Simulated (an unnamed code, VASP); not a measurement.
**Two plane-wave programs on ZrC2**

```
Zr C
1.0
     1.77851    1.02682    3.53710
    -1.77851    1.02682    3.53710
     0.00000   -2.05365    3.53710
Zr C
1 2
Direct
  0.00000 0.00000 0.00000
  0.21410 0.21410 0.21410
  0.78590 0.78590 0.78590
```

Alike in both runs: task relaxation of cell and atoms; functional PBE; k mesh 6 × 6 × 6; occupations gaussian, width 0.1 eV; no spin polarisation.

```csv
,VASP,unnamed code
version,VASP 6.6.1,unnamed code
potentials or method,"VASP PAW PBE potentials, release 64 (Zr_sv, C)","scalar-relativistic, plane waves, PAW"
plane-wave cutoff (eV),600,420
valence electrons in the cell,20,20
```

|  | VASP | unnamed code | unnamed code less VASP |
| --- | --- | --- | --- |
| gap on the k mesh at the Fermi level, each at its own relaxed structure (eV) | none | none | - |
| relaxed volume (Å³/atom) | 9.70 | 9.68 | -0.021 |
| relaxed cell length with the largest relative difference (Å) | 4.601 | 4.597 | -0.0037 |
| energy change over the relaxation (meV/atom) | -905 | -907 | -1.8 |

A gap of «none» marks a metal or a gap that the smearing closes.

Caveats: the volume moved by over 15 %.

Cost of the runs:

|  | VASP | unnamed code |
| --- | --- | --- |
| wall time | not given | 17 s |
| run on | 1 core | 1 thread |
| processor | Intel Xeon Platinum 8375C (Ice Lake) | Arm Neoverse V1 |
| launch command | `mpirun -np 1 vasp_std > vasp.out` | `dft run input.yaml --threads 1 --pin off --max-ram 2048MiB --backend cpu --events-out ev --progress --plain --runs-dir out` |

Each time is that of a single run on a host shared with other jobs, which can slow it. The unnamed code's time covers its whole relaxation, of 12 steps. The unnamed code was a development build.
